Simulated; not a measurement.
RhAu2: before and after

These are results of an electronic-structure code, DFT PBE, scalar-relativistic, plane waves, PAW, not measurements. All cells share a 420 eV cutoff and Γ-centred k meshes spaced at most 0.3 Å⁻¹ (0.19 for metals, 2π included).

The start was the cubic Laves (C15) type (Fd-3m, No. 227), relaxed within its symmetry. A cell of 6 atoms (1 times the primitive one) was then disturbed at random, relaxed without symmetry and relaxed once more on a fine mesh. The k mesh leaves about 4 meV/atom of noise in metals. Spin–orbit coupling is left out.

Before:

```cif
data_structure
_symmetry_space_group_name_H-M 'Fd-3m:1'
_symmetry_Int_Tables_number 227
_cell_length_a 7.5692
_cell_length_b 7.5692
_cell_length_c 7.5692
_cell_angle_alpha 90.000
_cell_angle_beta 90.000
_cell_angle_gamma 90.000
_cell_volume 433.66
loop_
_atom_site_label
_atom_site_type_symbol
_atom_site_symmetry_multiplicity
_atom_site_Wyckoff_symbol
_atom_site_fract_x
_atom_site_fract_y
_atom_site_fract_z
_atom_site_occupancy
Rh1 Rh 8 b 0.00000 0.00000 0.50000 1
Au1 Au 16 c 0.12500 0.12500 0.12500 1
```

After:

```
Rh Au
1.0
     2.45437    1.41703    4.79600
    -2.45437    1.41703    4.79600
     0.00000   -2.83407    4.79600
Rh Au
2 4
Direct
  0.66717 0.66717 0.66717
  0.33283 0.33283 0.33283
  0.50000 0.17006 0.82994
  0.00000 0.00000 0.00000
  0.17006 0.82994 0.50000
  0.82994 0.50000 0.17006
```

**Question.** Is this a distortion of the same structure or a reconstruction, and what lowers the energy?

**Answer.** A reconstruction, from Fd-3m (No. 227) to R32 (No. 155). Rh–Rh bonds form, at 2.83 Å where the closest pair was 3.28 Å apart; each Au has on average 4.5 Rh contacts in place of 6, shorter on average (3.14 → 2.88 Å); each Au has on average 7.5 Au contacts in place of 6, longer on average (2.68 → 2.86 Å).

**Question.** What does it gain?

**Answer.** 364 meV/atom, with the volume going from 18.07 to 16.68 Å³/atom. Against the elements the energy goes from 0.54 to 0.18 eV/atom, so the compound stays hypothetical.

Cost: 4 runs of about 30 core-minutes in all, on Arm Neoverse V1 (shared hosts).